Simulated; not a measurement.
The numbers come from plane-wave PAW DFT: HSE06, no spin polarisation, 420 eV, 2×2×2 Γ-centred k points, gaussian occupations (width 0.0906 eV). Nothing was relaxed.

Computed maps in the lattice plane spanned by a (left to right, 5.67 Å, 17 points from zero) and b (bottom to top, 5.67 Å, 17 points from zero), 90° apart, at height 0.000 along c. The fields are smooth PAW ones with compensation charges, not the true ones near nuclei.

Valence density. Digits on a logarithmic scale: 0 up to 0.03 e/Å³, each further digit a factor of 1.6, 9 from 1.3 e/Å³ up:
```
99974210000124799
99864321001234689
77654322112234567
44444333333334444
22333444554443332
11223456776543221
00123468998643210
00013579999753100
00013579999753100
00123468998643210
11223456776543221
22333444554443332
44444333333334444
77654322112234567
99864321001234689
99974210000124799
99974210000124799
```

ELF. Ten even steps from '0' (0.01) to '9' (0.77):
```
77632100000012367
66432210000122346
43333321001233333
22234443223444322
11234555445554321
00124564444654210
00013543113453100
00002441001442000
00002441001442000
00013543113453100
00124564444654210
11234555445554321
22234443223444322
43333321001233333
66432210000122346
77632100000012367
97642100000012467
```

**Question.** The cell is Cu$_{2}$HgGeSe$_{4}$. Which atoms lie within 0.2 Å of this plane, and where (fractions of a and b)?

**Answer.** Ge at (0.50, 0.50), Hg at (0.00, 0.00). The whole cell:
```
Ge Se Cu Hg
1.0
     0.00000    5.67202    0.00000
     5.67202    0.00000    0.00000
     2.83601    2.83601   -5.55539
Ge Se Cu Hg
1 4 2 1
Cartesian
  2.8360 2.8360 0.0000
  4.3056 4.3056 -4.0199
  1.4696 4.2024 -1.5355
  7.0384 7.0384 -4.0199
  4.2024 1.4696 -1.5355
  2.8360 5.6720 -2.7777
  5.6720 2.8360 -2.7777
  0.0000 0.0000 0.0000
```

Origin: a known structure type with other elements, at an estimated volume, so it need not be a known compound. Caveats: hybrid functional on a coarse k mesh.

Run time: the run behind this (8 atoms in its input) took 93 s (wall time) on 2 threads (processor not recorded). The program was a development build.
